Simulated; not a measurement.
## Two states of Fe2Cu2SO2

```yaml
crystal:
  lattice:
    - [3.80021, -0.00102, 0.03144]
    - [-0.00102, 3.83292, -0.06155]
    - [0.07113, -0.13923, 8.51916]
  atoms:
    - { symbol: Cu, position: [0.71163, 0.22247, 0.47887] }
    - { symbol: Cu, position: [0.30808, 0.74676, 0.51404] }
    - { symbol: S, position: [0.74469, 0.72825, 0.66276] }
    - { symbol: Fe, position: [0.24312, 0.74900, 0.01794] }
    - { symbol: Fe, position: [0.70888, 0.25850, 0.00151] }
    - { symbol: O, position: [0.24538, 0.25153, 0.94547] }
    - { symbol: O, position: [0.74256, 0.75351, 0.07966] }
```

Method: PBE; PAW, plane waves to 420 eV, 5×5×2 (shifted by 0, 0.5, 0 steps) mesh, fermi-dirac occupations (width 0.0356 eV), atoms fixed.

State A: Fe4 down, Fe5 up (collinear spin). State B: Fe4 up, Fe5 up, O6 up, O7 up (collinear spin).

**Question.** Compare the two self-consistent states.

**Answer.** State B is lower by 5.5 meV an atom at zero smearing; in free energy at this smearing B lies -6.3 meV an atom from A. So small a gap isn't resolved on this mesh where a state is a metal.

```json
{"state": "A", "free energy (meV/atom)": "6.3", "largest moment in a small sphere (μB)": "2.99", "net moment (μB/cell)": "0.07", "gap on mesh (eV)": "metal", "pressure (GPa)": "-1.1", "largest force (eV/Å)": "1.99"}
{"state": "B", "free energy (meV/atom)": "0.0", "largest moment in a small sphere (μB)": "3.26", "net moment (μB/cell)": "8.02", "gap on mesh (eV)": "metal", "pressure (GPa)": "0.2", "largest force (eV/Å)": "2.10"}
```

Origin: a cell with a point defect, so it need not be a known compound. Caveats: semilocal functionals often miss the gap of such magnets; the k mesh is coarse if the cell is a metal; atoms or cell far from equilibrium.

Time and hardware: of two timed runs behind this (inputs of 7 atoms), the shorter took 49 s of wall time and the longer 57 s, on one thread (processor not recorded). The program was a development build.
